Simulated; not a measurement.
Tubes are rolled from the relaxed CdTe monolayer (P3m1, bond 2.72 Å, gap on the mesh 1.28 eV), with Cd inside where it is buckled; atoms and period are relaxed, and energies count from the flat sheet.

Theory: DFT PBEsol, scalar-relativistic, plane waves, PAW.

Plane waves to 420 eV, a k mesh through Γ of 1×1×6 on the computed 16-atom cell and Gaussian smearing (0.05 eV); no spin polarisation.

Start ((4,0)):

```
CELL_PARAMETERS angstrom
14.90000 0.00000 0.00000
0.00000 15.20000 0.00000
0.00000 0.00000 8.03386
ATOMIC_POSITIONS crystal
Cd 0.68207 0.50000 0.66667
Cd 0.50000 0.67848 0.66667
Cd 0.62874 0.62620 0.16667
Cd 0.31793 0.50000 0.66667
Cd 0.37126 0.62620 0.16667
Cd 0.50000 0.32152 0.66667
Cd 0.37126 0.37380 0.16667
Cd 0.62874 0.37380 0.16667
Te 0.65152 0.64853 0.83333
Te 0.71429 0.50000 0.33333
Te 0.34848 0.64853 0.83333
Te 0.50000 0.71006 0.33333
Te 0.34848 0.35147 0.83333
Te 0.28571 0.50000 0.33333
Te 0.65152 0.35147 0.83333
Te 0.50000 0.28994 0.33333
```

**Question.** Relax it.

**Answer.** The free energy falls by 83 meV/atom.

```
excess energy (meV/atom)                              : -97.3
period (Å)                                            : 7.483
mean diameter (Å)                                     : 6.26
gap on the mesh (eV)                                  : 2.07
highest filled level or Fermi level under vacuum (eV) : 5.39
```

Relaxed structure:
```
CELL_PARAMETERS angstrom
14.90000 0.00000 0.00000
0.00000 15.20000 0.00000
0.00000 0.00000 7.48332
ATOMIC_POSITIONS crystal
Cd 0.68313 0.50000 0.67649
Cd 0.50000 0.67949 0.67652
Cd 0.62951 0.62692 0.17653
Cd 0.31687 0.50000 0.67649
Cd 0.37049 0.62692 0.17653
Cd 0.50000 0.32051 0.67652
Cd 0.37049 0.37308 0.17653
Cd 0.62951 0.37308 0.17653
Te 0.66777 0.66445 0.82349
Te 0.73730 0.50000 0.32347
Te 0.33223 0.66445 0.82349
Te 0.50000 0.73255 0.32348
Te 0.33223 0.33555 0.82349
Te 0.26270 0.50000 0.32347
Te 0.66777 0.33555 0.82349
Te 0.50000 0.26745 0.32348
```

Spin-orbit coupling is left out, which matters for the bands of heavy elements.

Time: 11 min on 4 threads of Arm Neoverse N1, with other jobs on the host, peak memory 4.4 GiB.